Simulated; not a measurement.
These are results of DFT PBE, scalar-relativistic, plane waves, PAW, not measurements. The screen uses 420 eV, coarse Γ-centred meshes (up to 0.6 Å⁻¹ on the start cell), Gaussian smearing of 0.2 eV, tolerances of 0.08 eV/Å and 0.8 GPa and 16 steps at most, with the symmetry of each start kept. No spin polarisation. Energies are free energies per atom, good to about 0.1 eV/atom between metallic cells, end volumes are rough, and groups of ends are read at 0.1 Å.

Two trial cells of In₃Te₅, not yet relaxed:

A.

```cif
data_structure
_symmetry_space_group_name_H-M 'P-42m'
_symmetry_Int_Tables_number 111
_cell_length_a 7.6293
_cell_length_b 7.6293
_cell_length_c 4.5687
_cell_angle_alpha 90.000
_cell_angle_beta 90.000
_cell_angle_gamma 90.000
_cell_volume 265.93
loop_
_atom_site_label
_atom_site_type_symbol
_atom_site_symmetry_multiplicity
_atom_site_Wyckoff_symbol
_atom_site_fract_x
_atom_site_fract_y
_atom_site_fract_z
_atom_site_occupancy
In1 In 1 a 0.00000 0.00000 0.00000 1
In2 In 2 f 0.50000 0.00000 0.50000 1
Te1 Te 4 n 0.21863 0.21863 0.85990 1
Te2 Te 1 c 0.00000 0.00000 0.50000 1
```

B.

```cif
data_structure
_symmetry_space_group_name_H-M 'P6/mmm'
_symmetry_Int_Tables_number 191
_cell_length_a 5.5914
_cell_length_b 5.5914
_cell_length_c 10.7133
_cell_angle_alpha 90.000
_cell_angle_beta 90.000
_cell_angle_gamma 120.000
_cell_volume 290.07
loop_
_atom_site_label
_atom_site_type_symbol
_atom_site_symmetry_multiplicity
_atom_site_Wyckoff_symbol
_atom_site_fract_x
_atom_site_fract_y
_atom_site_fract_z
_atom_site_occupancy
In1 In 1 b 0.00000 0.00000 0.50000 1
In2 In 2 d 0.33333 0.66667 0.50000 1
Te1 Te 4 h 0.33333 0.66667 0.78698 1
Te2 Te 1 a 0.00000 0.00000 0.00000 1
```

**Question.** Compare their energies before and after the relaxation.

**Answer.** As given, B is lower by 1.14 eV/atom. Relaxed, A is lower by 0.22 eV/atom, so the order turns round. A goes from P-42m at 33.2 Å³/atom to P-42m at 33.4 Å³/atom and gains 1.44 eV/atom. B goes from P6/mmm at 36.3 Å³/atom to P6/mmm at 31.7 Å³/atom and gains 0.08 eV/atom. The closest pair in A goes from In–Te at 2.28 Å to In–Te at 3.09 Å. The closest pair in B goes from In–Te at 3.07 Å to In–In and Te–Te at 3.12 Å. At the end: counting Te atoms around In (those within 1.25 times the shortest such distance or 1.15 times the sum of covalent radii; a plus sign parts nearer from farther groups; the shortest distance is added where it is long for a bond; a slash parts the counts of unlike sites), A has In 6 and B has In 2/12+2 from 4.4 Å.

No dispersion correction is applied, so the spacing and binding between layers, chains or molecules are poorly described (P6/mmm), and this can change margins and order among such cells. Spin–orbit coupling, which can matter for Te, is left out.

Timing: of two of the runs behind this (PBE cell relaxation; inputs of 8 atoms), the shorter needed 52 s of wall time and the longer 3.9 min, on one thread of Arm Neoverse V1. Launch command: `dft run input.yaml --threads 1 --pin off --max-ram 2560MiB --backend cpu --events-out ev --progress --plain --runs-dir out`. The hosts were shared, so the times are rough. The program was a development build.
